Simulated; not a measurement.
Theory: DFT PBE, scalar-relativistic, plane waves, PAW. Several structures of Si₃N₂ from a search were relaxed, and the powder pattern of one of them was computed from 10° to 70° in 2θ (λ = 1.5406 Å).

Cu Kα1 powder pattern (kinematic, no thermal factors).
2θ (°) (relative intensity): 15.60 (76), 18.46 (2), 26.60 (80), 28.97 (100), 31.50 (11), 33.80 (8), 34.87 (26), 37.42 (9), 38.52 (43), 39.05 (11), 41.80 (2), 42.29 (31), 43.04 (3), 43.32 (2), 47.69 (28), 48.05 (19), 48.91 (25), 50.58 (6), 51.01 (20), 52.17 (4), 54.80 (4), 56.21 (3), 57.53 (23), 59.57 (5), 60.03 (2), 61.15 (8), 62.69 (6), 63.12 (4), 63.20 (13), 63.57 (2), 65.75 (2), 66.87 (1), 67.07 (5), 67.35 (15)

Question: Which structure gives it?
A.

```
Si N
1.0
     1.42976    0.82547    9.54162
    -1.42976    0.82547    9.54162
     0.00000   -1.65095    9.54162
Si N
3 2
Direct
  0.50000 0.50000 0.50000
  0.91016 0.91016 0.91016
  0.08984 0.08984 0.08984
  0.26455 0.26455 0.26455
  0.73545 0.73545 0.73545
```

B.

```
Si N
1.0
     2.88613    0.00000    0.00000
    -1.44307    2.49946    0.00000
     0.00000    0.00000   19.77567
Si N
6 4
Direct
  0.00000 0.00000 0.93929
  0.00000 0.00000 0.06071
  0.33333 0.66667 0.67381
  0.66667 0.33333 0.32619
  0.33333 0.66667 0.55096
  0.66667 0.33333 0.44904
  0.66667 0.33333 0.91078
  0.33333 0.66667 0.08922
  0.00000 0.00000 0.70254
  0.00000 0.00000 0.29746
```

C.

```
Si N
1.0
     5.67603   -2.64991    0.00000
     5.67603    2.64991    0.00000
     0.00000    0.00000    4.66997
Si N
6 4
Cartesian
  9.2946 0.9122 3.6378
  2.0574 0.9122 3.6378
  9.2946 -0.9122 1.3028
  2.0574 -0.9122 1.3028
  5.6760 0.6011 0.9712
  5.6760 -0.6011 3.3062
  2.3427 -0.6939 3.0053
  9.0094 -0.6939 3.0053
  2.3427 0.6939 0.6703
  9.0094 0.6939 0.6703
```

Answer: C. Its strongest line, at 2θ = 28.97°, has d = λ/(2 sin θ) = 3.080 Å and is the (3 1 0) reflection of the conventional Cmc2_1 cell with a = 11.352 Å, b = 5.300 Å, c = 4.670 Å. The others have their strongest lines at 13.4° (P-3m1); 39.6° (R-3m). In energy it is the lowest of those shown.

These are computed cells and needn't be stable.

Timing: 3 of the runs behind this (PBE cell relaxation; inputs of 5 to 10 atoms) took 26 s to 2.4 min of wall time each, on one thread of Arm Neoverse V1. Launch command: `dft run input.yaml --threads 1 --pin off --max-ram 2560MiB --backend cpu --events-out ev --progress --plain --runs-dir out`. The hosts were shared with other jobs. The program was a development build.
